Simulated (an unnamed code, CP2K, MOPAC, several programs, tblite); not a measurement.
Energy against volume for CsI built on the NiAs prototype, at fixed shape and fractional coordinates, computed by several methods (PBE and r2SCAN, where shown, with plane waves in the unnamed code); the cell shown is that of r2SCAN. With free coordinates or axes held, a curve is too stiff, and on another method's shape its minimum isn't the method's own volume. The symmetry is P6_3/mmc (No. 194, hexagonal); a = 5.364 Å, c = 9.455 Å in the conventional setting, 58.89 Å³ an atom. Cs is surrounded by 6 I at 3.90 Å; I is surrounded by 6 Cs at 3.90 Å. All values are calculated for a non-magnetic cell, which may be hypothetical. Energies count from each curve's lowest point; fits are third-order Birch-Murnaghan.

```cif
data_structure
_symmetry_space_group_name_H-M 'P6_3/mmc'
_symmetry_Int_Tables_number 194
_cell_length_a 5.3636
_cell_length_b 5.3636
_cell_length_c 9.4548
_cell_angle_alpha 90.000
_cell_angle_beta 90.000
_cell_angle_gamma 120.000
_cell_volume 235.56
loop_
_atom_site_label
_atom_site_type_symbol
_atom_site_symmetry_multiplicity
_atom_site_Wyckoff_symbol
_atom_site_fract_x
_atom_site_fract_y
_atom_site_fract_z
_atom_site_occupancy
Cs1 Cs 2 a 0.00000 0.00000 0.00000 1
I1 I 2 c 0.33333 0.66667 0.25000 1
```

PM7 (MOPAC), on the shape of the cell shown, as a cluster of 16 atoms at the zone centre:
```tsv
V (Å³/atom)	E (meV/atom)
51.823	190.94
55.356	82.42
58.890	23.99
62.423	0.44
65.957	0.00
```
V₀ = 64.19 Å³ an atom and B₀ = 16 GPa. The lowest point lies at an end of the range, so the fit is barely bracketed.

GFN2-xTB (tblite), on the shape of the cell shown, as a cluster of 16 atoms at the zone centre:

| V (Å³/atom) | E (meV/atom) |
| --- | --- |
| 51.823 | 38.08 |
| 55.356 | 17.20 |
| 58.890 | 5.77 |
| 62.423 | 0.82 |
| 65.957 | 0.00 |

V₀ = 64.98 Å³ an atom and B₀ = 3 GPa. The lowest point lies at an end of the range, so the fit is barely bracketed.

PBE, on the shape of its own relaxed cell:
```
V (Å³/atom)  E (meV/atom)
     57.133          5.73
     58.956          1.21
     60.780          0.00
     62.603          1.55
     64.426          5.41
```
V₀ = 60.61 Å³ an atom and B₀ = 8 GPa.

Q: PBE/SZV (CP2K), on the shape of the cell shown, gives
```tsv
V (Å³/atom)	E (meV/atom)
51.823	115.41
55.356	53.88
58.890	18.84
62.423	2.66
65.957	0.00
```
What equilibrium volume and bulk modulus follow?

A: V₀ = 65.00 Å³ an atom and B₀ = 9 GPa. The lowest point lies at an end of the range, so the fit is barely bracketed.

PBE/DZVP (CP2K), on the shape of the cell shown:
```
V (Å³/atom)  E (meV/atom)
     51.823         48.57
     55.356         14.91
     58.890          0.69
     62.423          0.00
     65.957          8.76
```
V₀ = 60.82 Å³ an atom and B₀ = 9 GPa.

Wall times, where recorded: PBE single point in the unnamed code (5 runs, 4 atoms), 5 to 6 s each on 2 threads. They ran on Arm Neoverse N1. The hosts were shared, and the unnamed code was a development build.
